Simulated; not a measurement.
Level of theory: DFT PBE, scalar-relativistic, plane waves, PAW. All cells share a 420 eV cutoff and Γ-centred k meshes spaced at most about 0.3 Å⁻¹ (about 0.25 or finer for metals, 2π included). No spin polarisation.

These are static total energies at zero pressure.

Question: Order these relaxed structures of Na5ZrO2 by energy, lowest first, with the energy over the lowest of them.
A.

```xyz
8
Lattice="-2.3254 2.3254 9.1255 2.3254 -2.3254 9.1255 2.3254 2.3254 -9.1255" Properties=species:S:1:pos:R:3 pbc="T T T"
Na    0.0000    2.3254    2.6358
Na    2.3254    0.0000    6.4897
Na    2.3254    0.0000    2.6358
Na    0.0000    2.3254    6.4897
Na    0.0000    0.0000    9.1255
Zr    0.0000    0.0000    0.0000
O     0.0000    0.0000    2.0050
O     0.0000    0.0000   16.2461
```

B.

```xyz
8
Lattice="3.4276 0.0000 0.0000 -1.7138 2.9684 0.0000 0.0000 0.0000 18.3631" Properties=species:S:1:pos:R:3 pbc="T T T"
Na    1.7138    0.9895    3.0063
Na    0.0000    1.9789    6.0527
Na    0.0000    0.0000    9.1816
Na    1.7138    0.9895   12.3104
Na    0.0000    1.9789   15.3568
Zr    0.0000    0.0000    0.0000
O     1.7138    0.9895   17.4215
O     0.0000    1.9789    0.9416
```

Answer: B (0 meV/atom), A (286 meV/atom). Forms: B P-3m1; A I4/mmm. Counting Na or Zr atoms around O (for each partner element, those within 1.25 times its shortest distance or 1.15 times the sum of covalent radii, where it is the nearest in units of that sum or under 1.3; a plus sign parts groups by distance over the sum of covalent radii): B has O 3+3; A has O 1+4. Both come from invented guesses.

In P-3m1, I4/mmm an odd number of electrons in the primitive cell allows no gap without spin; a larger cell or a magnetic state could open one. A magnetic state wasn't ruled out in cells without spin, among them P-3m1, I4/mmm. Cells relaxed within their symmetry can be saddle points. Some structure types and database cells were kept out of the candidates from the start, so a known form may be missing.
